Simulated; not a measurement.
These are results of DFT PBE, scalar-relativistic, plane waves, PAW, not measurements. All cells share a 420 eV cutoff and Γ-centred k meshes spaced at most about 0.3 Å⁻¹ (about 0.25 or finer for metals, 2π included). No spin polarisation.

Each guess is relaxed in cell and atoms at zero pressure, on a coarse mesh first where it starts far from rest and then on a converged one. The steps can't lower the symmetry of the start, but it can rise. Energies are static (0 K, no zero-point motion).

Two unrelaxed guesses for Ge3N:

A.

```yaml
crystal:
  lattice:
    - [0.00000, 3.41436, 3.41436]
    - [3.41436, 0.00000, 3.41436]
    - [3.41436, 3.41436, 0.00000]
  atoms:
    - { symbol: Ge, position: [0.00000, 0.00000, 0.00000] }
    - { symbol: Ge, position: [0.25000, 0.25000, 0.25000] }
    - { symbol: Ge, position: [0.75000, 0.75000, 0.75000] }
    - { symbol: N, position: [0.50000, 0.50000, 0.50000] }
```

B.

```yaml
crystal:
  lattice:
    - [3.10245, 1.79120, 2.53156]
    - [-3.10245, 1.79120, 2.53156]
    - [0.00000, -3.58240, 2.53156]
  atoms:
    - { symbol: Ge, position: [0.50000, 0.00193, 0.99807] }
    - { symbol: Ge, position: [0.00193, 0.99807, 0.50000] }
    - { symbol: Ge, position: [0.99807, 0.50000, 0.00193] }
    - { symbol: N, position: [0.00000, 0.00000, 0.00000] }
```

Question: Which guess leads to the lower structure, and by how much?

Answer: B ends lower, by 0.40 eV/atom. A: Fm-3m at 19.9 Å³/atom → Fm-3m (BiF3 (D0_3) type) at 15.5 Å³/atom; B: R32 at 21.1 Å³/atom → R32 at 16.7 Å³/atom. Counting Ge atoms around N (those within 1.25 times the shortest such distance or 1.15 times the sum of covalent radii, 1.27 where that leaves under three; a plus sign parts nearer from farther groups; the shortest distance is added where it exceeds 1.18 times the sum of covalent radii), the end of A has N 8+6 from 2.7 Å and the end of B has N 6 from 2.3 Å. End of A. Conventional cell: a = 6.287 Å. Ge on a site of symmetry m-3m has 8 Ge at 2.72 Å and 6 N at 3.14 Å; Ge on a site of symmetry -43m is surrounded by 4 Ge at 2.72 Å, 4 N at 2.72 Å and 6 Ge at 3.14 Å; N is surrounded by 8 Ge at 2.72 Å and 6 Ge at 3.14 Å (long against the sum of covalent radii). End of B. Conventional cell: a = 5.284 Å, c = 8.276 Å. Ge is surrounded by 2 N at 2.28 Å; N has 6 Ge at 2.28 Å.

Ends held by symmetry can be saddle points. Neither end is the lowest form computed: that has space group P-4m2 (No. 115) and lies 0.33 eV/atom below the better end. Even the lowest of the cells shown lies +0.74 eV/atom against the elements. In R32, Fm-3m an odd number of electrons in the primitive cell allows no gap without spin; a larger cell or a magnetic state could open one. Some structure types and database cells were kept out of the candidates from the start, so a known form may be missing.
